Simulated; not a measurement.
This trial cell of In3GaAs4 was written down by chemical analogy (P-43m, No. 215). Its size is a guess.

```cif
data_structure
_symmetry_space_group_name_H-M 'P-43m'
_symmetry_Int_Tables_number 215
_cell_length_a 5.9600
_cell_length_b 5.9600
_cell_length_c 5.9600
_cell_angle_alpha 90.000
_cell_angle_beta 90.000
_cell_angle_gamma 90.000
_cell_volume 211.71
loop_
_atom_site_label
_atom_site_type_symbol
_atom_site_symmetry_multiplicity
_atom_site_Wyckoff_symbol
_atom_site_fract_x
_atom_site_fract_y
_atom_site_fract_z
_atom_site_occupancy
In1 In 3 c 0.50000 0.00000 0.50000 1
Ga1 Ga 1 a 0.00000 0.00000 0.00000 1
As1 As 4 e 0.76100 0.76100 0.23900 1
```

Theory: DFT PBE, scalar-relativistic, plane waves, PAW. Cutoff 420 eV, Gaussian smearing, Γ-centred meshes. Cell and atoms relax first on a coarse mesh, the cell is then made exact in the group found at 0.06 to 0.08 Å, and last on a converged mesh; the steps can't lower the symmetry of their start. No spin polarisation.

A guess keeps its type if space group and coordination stay and the shape of the cell changes little (axis ratios within about 15 %, angles within 6°); the volume may change.

Question: Does it keep its structure type, or change into something else?

Answer: It keeps its type. The symmetry stays P-43m (No. 215). The volume per atom grows by 6.0 %, from 26.5 to 28.1 Å³. The shortest distance goes from 2.47 Å (Ga–As) to 2.52 Å (Ga–As). Counting neighbours within 15 % of an atom's shortest distance, the start has As 4, Ga 4, In 4 and the end As 4, Ga 4, In 4.

The zero of energy is the elements' standard structures at the same level; no fitted shifts are applied.

Question: At what energy does it end?

Answer: −0.26 eV/atom. Whether it is stable depends on the other phases of the system, which aren't compared here.

The last run used a 6×6×6 mesh for its 8-atom cell and Gaussian smearing of 0.10 eV. The reference form of As is held partly by dispersion forces, which this level lacks. A later test with randomly moved atoms came back to the same energy, though modes that don't fit the test's cell weren't probed.

Cost: of two of the runs behind this (PBE cell relaxation; inputs of 8 atoms), the shorter took 32 s of wall time and the longer 2.5 min, on one thread of Arm Neoverse V1. Launch command: `dft run input.yaml --threads 1 --pin off --max-ram 2560MiB --backend cpu --events-out ev --progress --plain --runs-dir out`. The hosts were shared, and the program was a development build.
